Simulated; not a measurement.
TiTe: largest site moment and energy above given cell against volume ratio

All results are calculated. Plane-wave density functional theory, PAW datasets, Gaussian smearing 0.05 eV: equation of state, the given cell scaled in volume with shape and atoms relaxed at each volume.

The cell before it is scaled or strained (space group R-3m, No. 166):
```
TiTe
1.0
      0.0000     2.8900     2.8900
      2.8900     0.0000     2.8900
      5.6806     5.6806     0.0993
Ti Te Ti Te
1 1 1 1
Direct
  0.50000 0.50000 0.25000
  0.00000 0.00000 0.00000
  0.50000 0.50000 0.75000
  0.00000 0.00000 0.50000
```

Settings of every row: paw set soft_2; functional PBE; spin treatment collinear; moment partition spheres; spin axis none; wave cutoff 420 eV; k mesh 10x10x5; symmetry use detected.

Atom hubbard u: 0 on all atoms.

Limits: a known weakness of the program can leave such a cell on a higher state; not tested for a lower state; the saved state is not the lowest; no spin-orbit coupling, which can matter with elements this heavy; the cell comes from a prototype or a list of computed structures and needn't be the stable phase.

```csv
row,volume ratio,V (Å³/atom),largest site moment (μB),energy above given cell (meV per atom),pressure (GPa)
1,0.945,22.221,1.146,15.18,3.975
2,0.96,22.574,?,?,?
3,0.98,23.044,1.225,1.85,1.323
4,1,23.515,1.267,0,0
5,1.02,23.985,1.305,1.71,-1.169
6,1.04,24.455,1.341,6.71,-2.225
7,1.07,25.161,1.392,19.69,-3.61
8,1.1,25.866,1.44,38.3,-4.784
```

Question: what largest site moment and energy above given cell should row 2 give?

Worked fit of largest site moment. Take t = volume ratio − 1. The shown rows have t = -0.055, -0.02, 0, 0.02, 0.04, 0.07, 0.1. Least squares give largest site moment = 1.2658 + 2.013 × t − 2.8 × t² μB; a straight line predicts inner rows, each left out in turn, worse (root mean square 0.0058 against 0.0011 μB). The rows lie off it by -0.001, 0.001, 0.001, 0.000, -0.001, -0.001, 0.001. The withheld row has t = -0.04, so the fit gives 1.2658 + 2.013 × (-0.04) − 2.8 × (-0.04)² = 1.181 μB.

The calculation gave 1.181 μB. The fit meets it to the printed digit.

Worked fit of energy above given cell. Take u = (V_r/V)^(2/3) − 1 with V_r = 23.985 Å³ an atom, which is twice the finite (Eulerian) strain; such expansions in the strain, on which the Birch-Murnaghan equation of state is built, carry the rest volume and the bulk modulus. The shown rows have u = 0.05225, 0.02704, 0.01328, 0, -0.01285, -0.03141, -0.04909. Least squares give energy above given cell = 1.714 − 262.69 × u + 9893 × u² + 1263 × u³ meV per atom; a parabola predicts inner rows, each left out in turn, worse (root mean square 0.05 against 0.028 meV per atom). The rows lie off it by 0.00, -0.02, 0.03, 0.00, -0.01, 0.00, 0.00. The withheld row has u = 0.04125, so the fit gives 1.714 − 262.69 × (0.04125) + 9893 × (0.04125)² + 1263 × (0.04125)³ = 7.80 meV per atom.

The calculation gave 7.79 meV per atom. The fit lies 0.01 meV per atom (0.026 % of the column's range) above it, one unit of the last digit.

The other values of row 2: pressure 2.781 GPa.

Run times: 8 of the runs behind this (inputs of 4 atoms) took 29 s to 1.7 min of wall time each (median 39 s), on 2 threads of Arm Neoverse V2. Launch command: `dft run input.yaml --threads 2 --pin off --max-ram 2662MiB --backend cpu --events-out ev --progress --plain --runs-dir out`. The hosts were shared, and the program was a development build.
